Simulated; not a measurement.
# What a trial cell of Y3Mo relaxes into

These are results of DFT PBE, scalar-relativistic, plane waves, PAW, not measurements. Cutoff 420 eV, Γ-centred k mesh, Gaussian smearing, no spin polarisation in the final step.

This is the end of a relaxation of cell and atoms.

```yaml
crystal:
  lattice:
    - [5.95053, 0.00000, 0.00000]
    - [0.00000, 5.95053, 0.00000]
    - [0.00000, 0.00000, 5.95053]
  atoms:
    - { symbol: Y, position: [0.00000, 0.50000, 0.25000] }
    - { symbol: Y, position: [0.00000, 0.50000, 0.75000] }
    - { symbol: Y, position: [0.25000, 0.00000, 0.50000] }
    - { symbol: Y, position: [0.75000, 0.00000, 0.50000] }
    - { symbol: Y, position: [0.50000, 0.75000, 0.00000] }
    - { symbol: Y, position: [0.50000, 0.25000, 0.00000] }
    - { symbol: Mo, position: [0.00000, 0.00000, 0.00000] }
    - { symbol: Mo, position: [0.50000, 0.50000, 0.50000] }
```

Energies over the elements count from the elements' standard structures at the same level, with no empirical corrections.

Task: What space group does it have?

Result: Pm-3n (No. 223). Conventional cell: a = 5.951 Å. Around Y lie 2 Y at 2.98 Å, 4 Mo at 3.33 Å and 8 Y at 3.64 Å; Mo has 12 Y at 3.33 Å.

Task: How far does it lie from the elements in energy?

Result: 0.54 eV/atom.

Task: Is it a metal?

Result: Yes, bands cross the Fermi level on the 6×6×6 mesh.

The final run used a 6×6×6 mesh on its 8-atom cell and 0.10 eV smearing. For metals, differences of a few meV/atom aren't resolved. The cell came from a trial start, so Y3Mo may not exist in this structure.

Cost: 3 runs of about 2.2 core-minutes in all, on Arm Neoverse V2 (shared hosts).